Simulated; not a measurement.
Level of theory: DFT PBE, scalar-relativistic, plane waves, PAW. Each cell gets a short relaxation within its symmetry: 420 eV, a coarse mesh through Γ, smearing of 0.2 eV, at most 16 steps to 0.08 eV/Å and 0.8 GPa. No spin polarisation. Energies are free energies per atom, good to about 0.1 eV/atom between metallic cells, end volumes are rough, and groups of ends are read at 0.1 Å.

Two unrelaxed guesses for Hf2Cl5:

A.

Space group P-1 (No. 2). a = 4.808 Å, b = 5.367 Å, c = 9.315 Å, α = 78.45°, β = 78.31°, γ = 70.41°
```
atom  site  symmetry       x       y       z
  Hf    1e        -1  0.5000  0.5000  0.0000
  Hf    1g        -1  0.0000  0.5000  0.5000
  Cl    1a        -1  0.0000  0.0000  0.0000
  Cl    1f        -1  0.5000  0.0000  0.5000
  Cl    1b        -1  0.0000  0.0000  0.5000
  Cl    1d        -1  0.5000  0.0000  0.0000
  Cl    1c        -1  0.0000  0.5000  0.0000
```

B.

Space group Pmmn:1 (No. 59). a = 4.450 Å, b = 14.300 Å, c = 5.480 Å, α = 90.00°, β = 90.00°, γ = 90.00°
```json
{"atom": "Hf", "site": "4e", "symmetry": "m..", "x": "0.0000", "y": "0.8512", "z": "0.1083"}
{"atom": "Cl", "site": "4e", "symmetry": "m..", "x": "0.0000", "y": "0.8543", "z": "0.4690"}
{"atom": "Cl", "site": "2a", "symmetry": "mm2", "x": "0.0000", "y": "0.0000", "z": "0.9990"}
{"atom": "Cl", "site": "4e", "symmetry": "m..", "x": "0.5000", "y": "0.1811", "z": "0.0030"}
```

Task: Which is lower as given, and which after relaxing?

Result: As given, B is lower by 0.70 eV/atom. Relaxed, B is lower by 0.80 eV/atom, so the order holds. A goes from P-1 at 31.4 Å³/atom to P-1 at 25.3 Å³/atom and gains 0.92 eV/atom. B goes from Pmmn at 24.9 Å³/atom to Cmmm at 26.2 Å³/atom and gains 1.01 eV/atom. The closest pair in A goes from Hf–Cl and Cl–Cl at 2.40 Å to Hf–Cl and Cl–Cl at 2.52 Å. The closest pair in B goes from Hf–Cl at 1.98 Å to Hf–Cl at 2.48 Å. At the end: counting Cl atoms around Hf (those within 1.25 times the shortest such distance or 1.15 times the sum of covalent radii, 1.27 where that leaves under three), A has Hf 4 and B has Hf 6.

Spin–orbit coupling, which can matter for Hf, is left out.

Of two of the runs behind this (PBE cell relaxation; inputs of 7 to 14 atoms), the shorter needed 2.5 min of wall time and the longer 6.3 min, on one thread of Arm Neoverse V2. Launch command: `dft run input.yaml --threads 1 --pin off --max-ram 2560MiB --backend cpu --events-out ev --progress --plain --runs-dir out`. The hosts were shared, so the times are rough. The program was a development build.
